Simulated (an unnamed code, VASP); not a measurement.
## TaN in VASP and in the unnamed code

```xyz
8
Lattice="3.0935 0.0000 0.0000 0.0000 3.0935 0.0000 0.0000 0.0000 25.7779" Properties=species:S:1:pos:R:3 pbc="T T T"
Ta    0.0000    0.0000    6.0000
Ta    1.5467    1.5467    8.2546
Ta    3.0935    3.0935   10.2719
Ta    1.5467    1.5467   12.7692
N     1.5467    1.5467    6.0000
N     0.0000    3.0935    8.0411
N     1.5467    1.5467   10.5314
N     0.0000    3.0935   12.4492
```

Alike in both runs: task single point; functional PBEsol; k mesh 12 × 12 × 1; occupations methfessel-paxton of order 1, width 0.1 eV; no spin polarisation.

|  | VASP | unnamed code |
| --- | --- | --- |
| version | VASP 6.6.1 | unnamed code |
| potentials or method | VASP PAW PBE potentials, release 64 (Ta_pv, N) | scalar-relativistic, plane waves, PAW |
| plane-wave cutoff (eV) | 520 | 420 |
| valence electrons in the cell | 64 | 72 |

```csv
,VASP,unnamed code,unnamed code less VASP
gap on the k mesh at the Fermi level (eV),none,none,-
rms of the force components (eV/Å),0.755,0.761,+0.0061
```

A gap of «none» marks a metal or a gap that the smearing closes. With one functional, cell and mesh, what is left measures potentials, basis and numerics. The two sets of potentials don't hold the same shells in valence. The unnamed code warned: «pseudo_functional_mismatch».

Caveats: the PAW data sets were made with another functional, which shifts forces and pressure a little (VASP). The runs have no spin-orbit coupling, so splittings on Ta are missing.

Run times:

- unnamed code: 15 s of wall time on 4 threads of an Intel Xeon Platinum 8259CL (Skylake/Cascade Lake), started by `dft run input.yaml --threads 4 --pin off --max-ram 10240MiB --backend cpu --events-out ev --progress --plain --runs-dir out`.

Each time is that of a single run on a host shared with other jobs, which can slow it. A time includes anything else that the run computed. The unnamed code was a development build.
